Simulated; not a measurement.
**Cs3VO4, a known structure type with other elements, at an estimated volume**

```xyz
8
Lattice="-3.0638 3.0638 4.1902 3.0638 -3.0638 4.1902 3.0638 3.0638 -4.1902" Properties=species:S:1:pos:R:3 pbc="T T T"
V     0.0000    0.0000    0.0000
Cs    0.0000    3.0638    2.0951
Cs    3.0638    0.0000    2.0951
O     1.0435    1.0435    0.7961
O    -2.0203    2.0203    3.3941
O     2.0203    2.0203    4.9863
O     2.0203   -2.0203    3.3941
Cs    0.0000    0.0000    4.1902
```

The numbers come from plane-wave PAW DFT: r2SCAN, no spin polarisation, 500 eV, 6×6×6 Γ-centred k points, fermi-dirac occupations (width 0.0492 eV). Nothing was relaxed.

Question: Is it stable against the elements?

Answer: -2.07 eV an atom against the elements' usual phases (free molecules for gases, crystals otherwise, with no correction for O₂ or N₂), so it is bound against them; other compounds may still compete. Relaxing would lower it.

Question: Where is the largest force?

Answer: The largest is on O4 (and as large on other atoms): 1.05 eV/Å, components (0.40, 0.40, 0.89). It makes 151° with the line to a nearest neighbour, V1 at 1.68 Å, pointing away from it.

Question: What is the character of the valence top and the conduction bottom?

Answer: Within 0.7 eV of the edges, the states project mainly on O p (90 %) below the gap and on V d (60 %) and O p (23 %) above it.

Question: Metal or insulator? Give the gap.

Answer: The gap is 3.85 eV, indirect (the least direct gap found is 3.88 eV). A semilocal functional usually gives too small a gap.

Origin: a known structure type with other elements, at an estimated volume, so it need not be a known compound. Caveats: no spin polarisation, so a magnetic state may lie lower.

Time and hardware: the run behind this (8 atoms in its input) took 2.5 min (wall time) on one thread (processor not recorded). The program was a development build.
